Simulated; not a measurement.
# Trial structures of Na4PrF: starts and ends

The calculation used DFT PBE, scalar-relativistic, plane waves, PAW, and for the lanthanide a 4f-in-core norm-conserving potential. All cells share a 660 eV cutoff and Γ-centred k meshes spaced about 0.3 Å⁻¹ or finer (0.25 for metals, 2π included). No spin polarisation in the final relaxations.

Each guess was relaxed in cell and atoms at zero pressure, within the symmetry of its start. All energies are static (0 K, no zero-point motion). Coordination counts Na or Pr atoms around F (for each partner element, those within 1.25 times its shortest distance or 1.15 times the sum of covalent radii, where it is the nearest in units of that sum or under 1.3).

```tsv
guess	made from	start group	V start (Å³/atom)	end group	V end (Å³/atom)	coordination at the end	gap on mesh (eV)	E over the lowest end (meV/atom)
1	EuCu4Pd type	P-6m2	20.2	?	?	?	?	?
2	Li4NCl type	R-3m	18.1	R-3m	28.4	F 6	0	0
3	random cell	Immm	23.4	Immm	30.3	F 4	0	163
4	AlTlF4 type	P4/mmm	18.2	P4/mmm	29.6	F 6	0	171
```

Guess 1 as it starts:

```xyz
6
Lattice="5.5938 0.0000 0.0000 -2.7969 4.8443 0.0000 0.0000 0.0000 4.4737" Properties=species:S:1:pos:R:3 pbc="T T T"
Na    0.0000    3.2296    0.0000
Na    1.3639    4.0170    2.2369
Na   -1.3639    4.0170    2.2369
Na    0.0000    1.6547    2.2369
Pr    2.7969    1.6148    0.0000
F     0.0000    0.0000    0.0000
```

Question: Fill in the missing row: what does this guess relax into, and where does it rank?

Answer: It ends in space group P-6m2 (No. 187), with a = 7.856 Å, c = 3.285 Å, 29.3 Å³/atom and no gap; its coordination is F 6. It lies 188 meV/atom over the lowest end, above guess 4 and so the highest of the set. Counting Na or Pr atoms around F, this end and the lowest (guess 2) both have F 6.

```xyz
6
Lattice="7.8556 0.0000 0.0000 -3.9278 6.8032 0.0000 0.0000 0.0000 3.2853" Properties=species:S:1:pos:R:3 pbc="T T T"
Na    0.0000    4.5355    0.0000
Na    2.4360    5.9419    1.6427
Na   -2.4360    5.9419    1.6427
Na    0.0000    1.7226    1.6427
Pr    3.9278    2.2677    0.0000
F     0.0000    0.0000    0.0000
```

The zero of energy is the elements' standard structures at the same level (F₂ as a molecule); no fitted shifts are applied.

Question: Is the lowest end bound against the elements?

Answer: Yes: its formation energy is −0.79 eV/atom. It lies below the elements, which doesn't yet make it stable against other compounds or structures.

For metals, differences of a few meV/atom aren't resolved. Cells relaxed within their symmetry can be saddle points. A lower structure may well exist outside this small set. Some structure types and database cells were kept out of the candidates from the start, so a known form may be missing.

The lanthanide is trivalent by construction, without f bands, f moments or other valences. The reference runs of the other elements, and any phases without the lanthanide, used 420 eV, which shifts energies against them by under 10 meV/atom. The lanthanide's reference is the lowest of its hcp, dhcp and fcc cells.

Run times: 8 of the runs behind this (inputs of 6 atoms; 2 unconverged or failed) lasted 41 s to 8.4 min of wall time each (median 2.9 min), on one thread of Arm Neoverse V1. Launch command: `dft run input.yaml --threads 1 --pin off --max-ram 2816MiB --backend cpu --events-out ev --progress --plain --runs-dir out`. The hosts were shared, and the program was a development build.
